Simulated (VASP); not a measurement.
The system is Ba2ZrO4.

```
CELL_PARAMETERS angstrom
-2.13401 2.13401 7.18943
2.13401 -2.13401 7.18943
2.13401 2.13401 -7.18943
ATOMIC_POSITIONS crystal
Ba 0.64806 0.64806 0.00000
Ba 0.35194 0.35194 0.00000
Zr 0.00000 0.00000 0.00000
O 0.85148 0.85148 0.00000
O 0.14852 0.14852 0.00000
O 0.00000 0.50000 0.50000
O 0.50000 0.00000 0.50000
```

The cell was built by a generator and needn't be a form met in nature.

- Program: VASP 6.6.1
- Task: relaxation of cell and atoms
- Functional: PBE
- Potentials or basis: VASP PAW PBE potentials, release 64 (Ba_sv, Zr_sv, O)
- Cutoff: 520 eV
- k mesh: 5 × 5 × 5
- Occupations: gaussian, width 0.15 eV
- Spin: no spin polarisation

At the start: pressure -5.4 GPa; volume 18.71 Å³/atom.

Q: How do energy, volume and symmetry change on relaxing?

A: Over 8 steps the energy falls by 38.3 meV/atom and the volume is 17.47 Å³/atom (-6.6 %); space group I4/mmm (No. 139, to 0.05 Å).

The path:
```tsv
step	energy change (eV)	largest force (eV/Å)	pressure (GPa)	volume (Å³)
1	0.0000	0.5754	-5.36	130.96
2	-0.1352	1.0428	4.22	119.45
3	-0.1690	0.8948	0.97	122.80
4	-0.2335	0.2981	0.46	122.28
5	-0.2461	0.2889	0.23	121.95
6	-0.2673	0.1347	-0.30	122.25
7	-0.2682	0.0972	-0.39	122.31
8	-0.2682	0.0796	-0.37	122.32
```

Final structure:
```
CELL_PARAMETERS angstrom
-2.11899 2.11899 6.81053
2.11899 -2.11899 6.81053
2.11899 2.11899 -6.81053
ATOMIC_POSITIONS crystal
Ba 0.64631 0.64631 0.00000
Ba 0.35369 0.35369 0.00000
Zr 0.00000 0.00000 0.00000
O 0.84374 0.84374 0.00000
O 0.15626 0.15626 0.00000
O 0.00000 0.50000 0.50000
O 0.50000 0.00000 0.50000
```

Cost: the PBE cell relaxation behind this (7 atoms in its input) took 11 min (wall time) on one MPI rank of Intel Xeon Platinum 8259CL (Skylake/Cascade Lake). Launch command: `mpirun -np 1 vasp_std > vasp.out`. The host was shared, so the time is rough.
